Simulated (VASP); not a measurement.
The system is AlCl.

```
Al Cl
1.0
     0.00000    2.84863    2.84863
     2.84863    0.00000    2.84863
     2.84863    2.84863    0.00000
Al Cl
1 1
Direct
  0.50000 0.50000 0.50000
  0.00000 0.00000 0.00000
```

The cell was built by a generator and needn't be a form met in nature.

| Item | Value |
| --- | --- |
| Program | VASP 6.6.1 |
| Task | relaxation of cell and atoms |
| Functional | rev-vdW-DF2 |
| Potentials or basis | VASP PAW PBE potentials, release 64 (Al, Cl) |
| Cutoff | 600 eV |
| k mesh | 8 × 8 × 8 |
| Occupations | fermi-dirac, width 0.05 eV |
| Spin | no spin polarisation |

At the start: pressure 5.4 GPa; volume 23.12 Å³/atom.

Question: How do energy, volume and symmetry change on relaxing?

Answer: Over 4 steps the energy falls by 68.8 meV/atom and the volume is 27.79 Å³/atom (+20.2 %); space group Fm-3m (No. 225, to 0.05 Å).

Step by step:
```
step  energy change (eV)  largest force (eV/Å)  pressure (GPa)  volume (Å³)
   1              0.0000                0.0000            5.39        46.23
   2             -0.1158                0.0000            1.84        51.63
   3             -0.1373                0.0000            0.19        55.15
   4             -0.1376                0.0000            0.01        55.59
```

Final structure:
```cif
data_structure
_symmetry_space_group_name_H-M 'P 1'
_symmetry_Int_Tables_number 1
_cell_length_a 4.2838
_cell_length_b 4.2838
_cell_length_c 4.2838
_cell_angle_alpha 60.000
_cell_angle_beta 60.000
_cell_angle_gamma 60.000
_cell_volume 55.59
loop_
_atom_site_label
_atom_site_type_symbol
_atom_site_fract_x
_atom_site_fract_y
_atom_site_fract_z
_atom_site_occupancy
Al1 Al 0.50000 0.50000 0.50000 1
Cl1 Cl 0.00000 0.00000 0.00000 1
```

Caveat: the volume moved by over 15 % at a fixed basis, so the end points are rough; the PAW data sets were made with another functional, which shifts forces and pressure a little.

The rev-vdW-DF2 cell relaxation behind this (2 atoms in its input) took 90 s (wall time) on one MPI rank of Intel Xeon 6975P-C (Granite Rapids). The command was `mpirun -np 1 vasp_std > vasp.out`. The host was shared, so the time is rough.
